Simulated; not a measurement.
MgTe in the rocksalt structure, relaxed with r2SCAN, was run under altered settings. All numbers are computed, without spin polarisation but where a row says otherwise.

```yaml
crystal:
  lattice:
    - [0.00000, 2.97540, 2.97540]
    - [2.97540, 0.00000, 2.97540]
    - [2.97540, 2.97540, 0.00000]
  atoms:
    - { symbol: Mg, position: [0.00000, 0.00000, 0.00000] }
    - { symbol: Te, position: [0.50000, 0.50000, 0.50000] }
```

The base run's other keys:
```yaml
kpoints:
  mp_grid: { grid: [4, 4, 4] }
hamiltonian:
  xc: hse06
scf:
  occupations: { method: fixed }
  n_extra_bands: 4
```

It takes 11 iterations with 965 plane waves at 420 eV and 8 k points, and leaves a mean stress of -0.10 GPa. The gap over this mesh is 1.072 eV. It ran on 4 threads of Arm Neoverse N1, on a shared host.

Outcomes, with energy and stress as changes against the base:
```tsv
setting	outcome	ΔF (meV/atom)	Δ mean stress (GPa)	gap on the mesh (eV)	iterations	wall time
PBE hybrid, exx coeff 0.1, omega 0.5 1/Å	converged	–	+0.9	0.528	10	7.5 s
PBE hybrid, exx coeff 0.4, omega 0.5 1/Å	converged	–	+0.1	0.874	14	9 s
PBE hybrid, exx coeff 0.2, omega 0.1 1/Å	converged	–	+0.1	1.170	11	7.5 s
scf.exx.singularity: none	converged	+0.1	0.0	1.073	11	7.7 s
PBE hybrid, exx coeff 1.5, omega 0.5 1/Å	refused	–	–	–	–	0.03 s
scf.mixing.ndim: 30	converged	0.0	0.0	1.072	11	7.7 s
```
A dash marks a value that wasn't obtained or can't be compared. Stress is positive in compression. The base took 7.6 s.

- PBE hybrid, exx coeff 0.1, omega 0.5 1/Å. That is 10 % exact exchange, screened with ω = 0.5 1/Å, against HSE06's 25 % screened at 0.208 1/Å. The mean stress moves by +0.9 GPa and the gap on the mesh by -0.544 eV (to 0.528). Totals of different functionals aren't comparable.
- PBE hybrid, exx coeff 0.4, omega 0.5 1/Å. That is 40 % exact exchange, screened with ω = 0.5 1/Å, against HSE06's 25 % screened at 0.208 1/Å. The mean stress moves by +0.1 GPa and the gap on the mesh by -0.198 eV (to 0.874). Totals of different functionals aren't comparable.
- PBE hybrid, exx coeff 0.2, omega 0.1 1/Å. That is 20 % exact exchange, screened with ω = 0.1 1/Å, against HSE06's 25 % screened at 0.208 1/Å. The mean stress moves by +0.1 GPa and the gap on the mesh by +0.097 eV (to 1.170). Totals of different functionals aren't comparable. The program warns that on this mesh the truncation of the exchange isn't bounded, so part of the change can be an error of the mesh.
- PBE hybrid, exx coeff 1.5, omega 0.5 1/Å. It is rejected at once. Error: invalid value for `hamiltonian.xc.exx.coeff`: must be finite and in (0, 1]; got 1.5

Within 1 meV an atom, 0.1 GPa and 0.005 eV of the base stay: scf.exx.singularity: none; scf.mixing.ndim: 30.

Spin-orbit coupling is left out, which matters wherever the heavy atoms make up the band edges.

The program warns that its thresholds are loose for a hybrid's stress.

The meshes of the hybrids are coarse, so their gaps aren't converged to the digits shown.
